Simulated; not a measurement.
An O vacancy in corundum Al2O3, 119 atoms, charge +2

All numbers come from an electronic-structure code (PAW, plane waves, no spin–orbit coupling) at the single k point (¼, ¼, ¼) without its symmetry partners. The atoms were relaxed with PBEsol in a fixed cell; other functionals are single points on those atoms unless said otherwise. The valence top and gap of the host come from its small cell on a dense mesh, with the band extrema sought between the mesh points, lined up by the mean potential, PBEsol gap 6.03 eV, HSE06 gap 7.99 eV. The charge correction uses an assumed dielectric constant of 10.

Cell: a = 9.548 Å, b = 9.548 Å, c = 13.014 Å, α = 90.00°, β = 90.00°, γ = 120.00°.

Nearest atoms after relaxation, from the placed atom (for vacancies from the middle of the vacant sites): Al at 2.15 Å, Al at 2.15 Å, Al at 2.16 Å, Al at 2.16 Å, O at 2.42 Å, O at 2.42 Å, O at 2.56 Å, O at 2.56 Å.

Chemical potentials μ are those of reference phases of the elements at zero temperature by the same functional (the usual solids, diamond for C, grey Sn, and the molecules H2, N2, O2, F2, Cl2, Br2 and S8).

```csv
functional,E(defect) − E(host) − Σ nμ + q·E_VBM (eV),monopole (eV),alignment (eV),formation energy at E_F = VBM (eV),moment (μB),"wall time, shared host"
PBEsol,1.19,0.77,-0.28,1.68,0 (no spin),44 s on NVIDIA H100 (relaxation)
```

Question: Estimate the formation energy and moment that HSE06 gives on these atoms.

Answer: -0.48 eV at E_F = VBM (-0.99 eV before the monopole term 0.77 eV and the alignment -0.26 eV), moment 0 (no spin).

HSE06 one-electron levels near the gap (the ten most localised at most), from the host's valence top, not corrected for the charge's images:

```tsv
level (eV)	spin	filling	atoms sharing it	element of the atom with most weight
-0.29	both	2.00	47.7	spread
-0.29	both	2.00	57.2	spread
-0.26	both	2.00	51.6	spread
-0.22	both	2.00	44.1	spread
-0.19	both	2.00	53.9	spread
-0.15	both	2.00	55.1	spread
-0.09	both	2.00	52.1	spread
-0.08	both	2.00	57.5	spread
0.02	both	2.00	50.8	spread
5.33	both	0.00	10.9	Al
```

All elements are taken at their own reference at once; growth conditions shift these energies, within the limits that competing phases set.

One k point and a cell of this size can leave errors of several tenths of an eV in such numbers.
